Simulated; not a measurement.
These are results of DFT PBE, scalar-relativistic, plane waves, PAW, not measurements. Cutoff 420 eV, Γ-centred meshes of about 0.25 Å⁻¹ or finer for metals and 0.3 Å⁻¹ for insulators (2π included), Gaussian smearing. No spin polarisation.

All energies are static (0 K, no zero-point motion).

Compare these two cells of NaSi₂P₃, each relaxed at this level.

A.

```xyz
6
Lattice="-1.8310 1.8310 9.6712 1.8310 -1.8310 9.6712 1.8310 1.8310 -9.6712" Properties=species:S:1:pos:R:3 pbc="T T T"
Na    0.0000    0.0000    0.0000
Si    0.0000    0.0000    6.2704
Si    0.0000    0.0000   13.0719
P     1.8310    0.0000    4.8356
P     0.0000    1.8310    2.1441
P     0.0000    1.8310    7.5270
```

B.

```xyz
6
Lattice="-1.6892 2.6555 5.7507 1.6892 -2.6555 5.7507 1.6892 2.6555 -5.7507" Properties=species:S:1:pos:R:3 pbc="T T T"
Na    0.0000    0.0000    0.0000
Si    0.0000    0.0000    7.5518
Si    0.0000    0.0000    3.9495
P     0.0000    2.6555    0.0000
P     1.6892    0.0000    2.3689
P     0.0000    2.6555    3.3817
```

Question: Which would you expect to be lower, and how large is the difference?

Answer: A is lower, by 167 meV/atom. A has space group I-4m2 (No. 119), 21.6 Å³/atom and no gap on its mesh; B has space group Immm (No. 71), 17.2 Å³/atom and no gap. Counting P atoms around Na and Si (those within 1.25 times the shortest such distance or 1.15 times the sum of covalent radii; a plus sign parts nearer from farther groups), A has Na 4, Si 4 and B has Na 2+4, Si 4+2. The lower one is the more open, so pressure narrows the difference. Both come from trial cells of a structure search.

The zero gap of I-4m2 may come from the functional, which often closes small gaps. With atoms moved at random, A came back. B had no clear such test and can be a saddle point.

Wall times, where recorded: PBE cell relaxation (2 runs, 6 atoms), 2.1 to 2.4 min each on one thread; PBE phonon run, 9.2 min on 3 threads. They ran on Intel Xeon 6975P-C (Granite Rapids). Launch command of the longest: `dft run input.yaml --threads 3 --pin off --max-ram 7680MiB --backend cpu --events-out ev --progress --plain --runs-dir out`. The times give a sense of scale, and aren't a controlled comparison. The hosts were shared with other jobs. The program was a development build.
